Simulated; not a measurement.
Theory: DFT PBE, scalar-relativistic, plane waves, PAW. Cutoff 420 eV, Γ-centred meshes of about 0.25 Å⁻¹ or finer for metals and 0.3 Å⁻¹ for insulators (2π included), Gaussian smearing. No spin polarisation.

All energies are static (0 K, no zero-point motion).

Two forms of Sn2TeAs2 were relaxed alike.

A.

```cif
data_structure
_symmetry_space_group_name_H-M 'R-3m:H'
_symmetry_Int_Tables_number 166
_cell_length_a 4.2076
_cell_length_b 4.2076
_cell_length_c 25.7643
_cell_angle_alpha 90.000
_cell_angle_beta 90.000
_cell_angle_gamma 120.000
_cell_volume 395.01
loop_
_atom_site_label
_atom_site_type_symbol
_atom_site_symmetry_multiplicity
_atom_site_Wyckoff_symbol
_atom_site_fract_x
_atom_site_fract_y
_atom_site_fract_z
_atom_site_occupancy
Sn1 Sn 6 c 0.66667 0.33333 0.74494 1
Te1 Te 3 a 0.00000 0.00000 0.00000 1
As1 As 6 c 0.00000 0.00000 0.80169 1
```

B.

```cif
data_structure
_symmetry_space_group_name_H-M 'Amm2'
_symmetry_Int_Tables_number 38
_cell_length_a 8.6700
_cell_length_b 5.7411
_cell_length_c 5.8164
_cell_angle_alpha 90.000
_cell_angle_beta 90.000
_cell_angle_gamma 90.000
_cell_volume 289.51
loop_
_atom_site_label
_atom_site_type_symbol
_atom_site_symmetry_multiplicity
_atom_site_Wyckoff_symbol
_atom_site_fract_x
_atom_site_fract_y
_atom_site_fract_z
_atom_site_occupancy
Sn1 Sn 4 c 0.19996 0.50000 0.74673 1
Te1 Te 2 b 0.50000 0.50000 0.54040 1
As1 As 4 c 0.14153 0.50000 0.24840 1
```

Question: Which form is favoured at zero pressure, and by what margin per atom?

Answer: A is lower, by 16 meV/atom. A has space group R-3m (No. 166), 26.3 Å³/atom and no gap on its mesh; B has space group Amm2 (No. 38), 29.0 Å³/atom and no gap. Counting As or Te atoms around Sn (for each partner element, those within 1.25 times its shortest distance or 1.15 times the sum of covalent radii, where it is the nearest in units of that sum or under 1.3), A has Sn 6 and B has Sn 5. B holds As–As pairs (shortest 2.45 Å); in A the shortest As–As distance is 2.93 Å, near bonding range too. The denser one is the lower, and pressure would at first widen the difference. In A, Sn has 3 As at 2.84 Å and 3 Te at 3.16 Å; around Te lie 6 Sn at 3.16 Å; As is surrounded by 3 Sn at 2.84 Å and 3 As at 2.93 Å. In B, Sn is surrounded by 1 Te at 2.86 Å, 4 As at 2.91–2.96 Å and 1 Sn at 3.47 Å; Te has 2 Sn at 2.86 Å; As has 1 As at 2.45 Å and 4 Sn at 2.91–2.96 Å. Both come from trial cells of a structure search, whose lowest cell (Cmc2_1, 31.5 Å³/atom) lies 37 meV/atom below the lower of the two.

The k mesh leaves some 4 meV/atom of noise in the energy of each metallic cell. Spin–orbit coupling, which can matter for Te, is left out. Cells relaxed within their symmetry can be saddle points. Some candidate types were left out of the draw beforehand, so a known form may be missing.

Timing: 3 of the runs behind this (PBE cell relaxation; inputs of 5 to 10 atoms) needed 4.1 to 10 min of wall time each, on one thread of Intel Xeon Platinum 8259CL (Skylake/Cascade Lake). Launch command: `dft run input.yaml --threads 1 --pin off --max-ram 2560MiB --backend cpu --events-out ev --progress --plain --runs-dir out`. The hosts were shared, so the times are rough. The program was a development build.
